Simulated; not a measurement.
input.yaml

```yaml
crystal:
  lattice:
    - [2.8593093012, 0.0, 0.0]
    - [-1.4296546506, 2.4762344921, 0.0]
    - [0.0, 0.0, 9.4891692051]
  atoms:
    - { symbol: Al, position: [0.0, 0.0, 0.0] }
    - { symbol: Al, position: [0.0, 0.0, 0.5] }
    - { symbol: Al, position: [0.3333333333, 0.6666666667, 0.25] }
    - { symbol: Al, position: [0.6666666667, 0.3333333333, 0.75] }
hamiltonian:
  xc: revpbe
  pseudopotentials:
    kind: paw
    paw:
      Al: "pseudopotentials/Al.paw"
basis:
  ecutwfc: 420
  fft_grid_basis: typed
kpoints:
  mp_grid: { grid: [17, 17, 5], shift: [0, 0, 0] }
magnetization:
  spin_polarized: false
scf:
  occupations: { method: fermi_dirac, width: 0.1 }
```

Terminal output

```
Engine: dft, aarch64-unknown-linux-gnu
Pseudopotentials: kind: paw
Pseudopotential: Al, paw, valence charge 3, recommended cutoff 420 eV (normal) 
Functional definition: revPBE
  parameter kappa = 1.245
  parameter beta = 0.06672455060314922
  exchange = pbe_x(kappa = kappa, mu = beta*pi^2/3)
  correlation = pbe_c(beta = beta)
Crystal: 4 atoms, lattice volume = 67.186 Å³
Basis set: ecut = 420 eV, 1315 PW (Γ)
Bands: 10, of which v1, the nominal top of the filled ones, is band 6 counted from 1 (5 counted from 0)
Symmetry: 24 space group operations
Space group: P63/mmc (ITA 194), of the structure as read, at distance tolerance 4.1e-5 Å
k-points: 99 of 1445
Non-local potential: Al, projectors of the file, l = 0: 2, l = 1: 2, l = 2: 1
PAW form: soft (Blöchl's): semilocal exchange-correlation on the pseudo side does not see the compensation charge
PAW frozen core: Al, regenerated for the run's functional, and the local potential with it (the file was generated under x = pbe(κ = 0.804, μ = 0.2195149727645171), c = pbe(β = 0.06672455060314922))
PAW one-centre angular grid: Al, 110 points (default); XC on 64 Gauss nodes
Initial density: superposition of atomic densities (neutral atoms: chi_scale 0, normalization atom), corrected by the library's trained network
Initial wavefunctions: pseudopotential atomic-orbital guess
Functional: x = revpbe(κ = 1.245, μ = 0.2195149727645171), c = pbe(β = 0.06672455060314922)
SCF iter   1: F=—  HF=-2158.461500 eV  |F-HF|=—  |Δ(HF+E_count)|=         —  Δρ=1.76e-3  dr2=2.00e-3  ethr=1.77e-3  ⟨swp⟩=7.0  Hψ=18994  notcnv=0  defer=22
automatic band count: the SCF goes on with 14 bands, as 10 were too few: the levels above may hold too much charge
SCF iter   2: F=—  HF=-2158.461240 eV  |F-HF|=—  |Δ(HF+E_count)|=   2.60e-4  Δρ=1.11e-3  dr2=8.36e-4  ethr=1.67e-5  ⟨swp⟩=1.1  Hψ=2188  notcnv=0  defer=25
SCF iter   3: F=—  HF=-2158.461064 eV  |F-HF|=—  |Δ(HF+E_count)|=   1.76e-4  Δρ=8.57e-5  dr2=1.64e-5  ethr=6.97e-6  ⟨swp⟩=1.6  Hψ=1559  notcnv=0  defer=25
SCF iter   4: F=—  HF=-2158.461060 eV  |F-HF|=—  |Δ(HF+E_count)|=   3.65e-6  Δρ=3.94e-5  dr2=4.72e-6  ethr=1.37e-7  ⟨swp⟩=2.0  Hψ=1638  notcnv=0  defer=25
SCF iter   5: F=—  HF=-2158.461059 eV  |F-HF|=—  |Δ(HF+E_count)|=   1.16e-6  Δρ=1.61e-5  dr2=6.88e-7  ethr=3.93e-8  ⟨swp⟩=1.3  Hψ=1395  notcnv=0  defer=25
SCF iter   6: F=-2158.461059 eV  HF=-2158.461059 eV  |F-HF|=2.80e-8  |Δ(HF+E_count)|=   1.77e-7  Δρ=4.19e-6  dr2=3.73e-8  ethr=8.33e-10  ⟨swp⟩=1.0  Hψ=3335  notcnv=0
SCF 1 converged in 6 iterations: F = -2158.461059 eV  dr2 = 3.73e-8
SCF converged after 6 iterations
Free energy (F): -2158.461059 eV
Harris-Foulkes:  -2158.461059 eV  (|F-HF|=2.80e-8)
Internal energy: -2158.408771 eV  (E = F + TS)
E sigma→0 (E₀):  -2158.434915 eV
Entropy (-TS):   -0.052288 eV (-13.072 meV/atom)
Fermi energy:    7.839806 eV
--- Per-component energies (eV) ---
  E_band       = 41.619878
  E_kinetic    = 89.982376
  E_local      = 39.347677  (includes V_loc(G=0)·N_el)
  E_nonlocal   = 40.098332
  E_hartree    = 0.400777
  E_xc         = -158.773848
  E_vxc        = -114.883238  (∫ρ·V_xc dr)
  E_paw        = -1877.103081  (= ΣΔE_a)
  E_vpaw       = -13.726808  (= ΣTr[D̂ρ^β])
  E_aug_tail   = -0.000006  (compensation charges beyond the density's cutoff)
  E_ewald      = -292.303552
  E_core_change = -0.057444  (= ΣΔE_core)
  E_smearing   = -0.052288  (= −TS)
  E_closure    = 0.000000  (closes the sum)
  Σ components = -2158.461059   (vs F -2158.461059, Δ=0.00e0)
```

Command:

```sh
dft run input.yaml --threads 2 --pin off --max-ram 5120MiB --backend cpu --events-out ev --progress --plain --runs-dir out
```

On 2 threads of Arm Neoverse V1 (shared host) this took about 2.6 s of wall time and 5 s of CPU time.
